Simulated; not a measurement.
Computed with an electronic-structure code, DFT PBE, scalar-relativistic, plane waves, PAW. Settings: cutoff 420 eV, Γ-centred meshes spaced at most about 0.3 Å⁻¹, and about 0.25 Å⁻¹ or finer for metals (2π included), Gaussian smearing. No spin polarisation.

All energies are static (0 K, no zero-point motion).

Compare these two cells of Ca₃Ge, each relaxed at this level.

A.

```cif
data_structure
_symmetry_space_group_name_H-M 'Pm-3m'
_symmetry_Int_Tables_number 221
_cell_length_a 4.8703
_cell_length_b 4.8703
_cell_length_c 4.8703
_cell_angle_alpha 90.000
_cell_angle_beta 90.000
_cell_angle_gamma 90.000
_cell_volume 115.52
loop_
_atom_site_label
_atom_site_type_symbol
_atom_site_symmetry_multiplicity
_atom_site_Wyckoff_symbol
_atom_site_fract_x
_atom_site_fract_y
_atom_site_fract_z
_atom_site_occupancy
Ca1 Ca 3 c 0.00000 0.50000 0.50000 1
Ge1 Ge 1 a 0.00000 0.00000 0.00000 1
```

B.

```cif
data_structure
_symmetry_space_group_name_H-M 'P4/mmm'
_symmetry_Int_Tables_number 123
_cell_length_a 3.6923
_cell_length_b 3.6923
_cell_length_c 9.6297
_cell_angle_alpha 90.000
_cell_angle_beta 90.000
_cell_angle_gamma 90.000
_cell_volume 131.28
loop_
_atom_site_label
_atom_site_type_symbol
_atom_site_symmetry_multiplicity
_atom_site_Wyckoff_symbol
_atom_site_fract_x
_atom_site_fract_y
_atom_site_fract_z
_atom_site_occupancy
Ca1 Ca 2 g 0.00000 0.00000 0.31961 1
Ca2 Ca 1 c 0.50000 0.50000 0.00000 1
Ge1 Ge 1 d 0.50000 0.50000 0.50000 1
```

Problem. Which is lower in energy, and by how much?

Solution. A is lower, by 25 meV/atom. A has the Cu3Au (L1_2) type, space group Pm-3m (No. 221), 28.9 Å³/atom and no gap on its mesh; B has space group P4/mmm (No. 123), 32.8 Å³/atom and no gap. Counting Ca atoms around Ge (those within 1.25 times the shortest such distance or 1.15 times the sum of covalent radii), A has Ge 12 and B has Ge 8. The denser one is the lower, and pressure would at first widen the difference. In A, Ca is surrounded by 4 Ge at 3.44 Å and 8 Ca at 3.44 Å; Ge is surrounded by 12 Ca at 3.44 Å. In B, Ca on a site of symmetry 4mm has 4 Ge at 3.14 Å, 1 Ca at 3.47 Å, 4 Ca at 3.69 Å and 4 Ca at 4.04 Å; Ca on a site of symmetry 4/mmm has 4 Ca at 3.69 Å and 8 Ca at 4.04 Å; around Ge lie 8 Ca at 3.14 Å and 4 Ge at 3.69 Å. Both come from invented guesses.

The k mesh leaves some 4 meV/atom of noise in the energy of each metallic cell. Cells relaxed within their symmetry can be saddle points.
